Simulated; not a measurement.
Level of theory: DFT PBE, scalar-relativistic, plane waves, PAW. Settings: cutoff 420 eV, Γ-centred meshes spaced at most about 0.3 Å⁻¹, and about 0.25 Å⁻¹ or finer for metals (2π included), Gaussian smearing. No spin polarisation.

These are static total energies at zero pressure.

Two forms of TeMo2 were relaxed alike.

A.

```
Te Mo
1.0
     3.22513    0.00000    0.00000
    -1.61257    2.79305    0.00000
     0.00000    0.00000    6.43826
Te Mo
1 2
Direct
  0.00000 0.00000 0.50000
  0.66667 0.33333 0.86746
  0.33333 0.66667 0.13254
```

B.

```
Te Mo
1.0
     4.18742    0.00000    0.00000
     0.00000    4.18742    0.00000
     0.00000    0.00000    6.74579
Te Mo
2 4
Cartesian
  0.0000 2.0937 4.5353
  2.0937 0.0000 2.2105
  0.0000 0.0000 0.0000
  2.0937 2.0937 0.0000
  0.0000 2.0937 1.5779
  2.0937 0.0000 5.1679
```

Question: Which would you expect to be lower, and how large is the difference?

Answer: B is lower, by 129 meV/atom. A has space group P-3m1 (No. 164), 19.3 Å³/atom and no gap on its mesh; B has the Cu2Sb type, space group P4/nmm (No. 129), 19.7 Å³/atom and no gap. Counting Te atoms around Mo (those within 1.25 times the shortest such distance or 1.15 times the sum of covalent radii; a slash parts the counts of unlike sites), A has Mo 3 and B has Mo 4/5. Even the lower one lies +0.28 eV/atom against the reference forms of the elements (uncorrected), so neither is stable at this level. In A, around Te lie 6 Mo at 3.01 Å and 6 Te at 3.23 Å; around Mo lie 3 Mo at 2.53 Å, 3 Te at 3.01 Å and 6 Mo at 3.23 Å. In B, Te has 9 Mo at 2.96–3.04 Å; around Mo on a site of symmetry -4m2 lie 4 Mo at 2.62 Å, 4 Mo at 2.96 Å and 4 Te at 3.04 Å; Mo on a site of symmetry 4mm has 4 Mo at 2.62 Å and 5 Te at 2.96–3.03 Å. Both come from invented guesses. The lowest form computed is the arrangement of B in a distorted form (Pmn2_1), 12 meV/atom below it.

These runs have no spin–orbit coupling, which can matter for Te. Cells relaxed within their symmetry can be saddle points. Some types were kept out of the candidates beforehand, so the set may lack a known form.
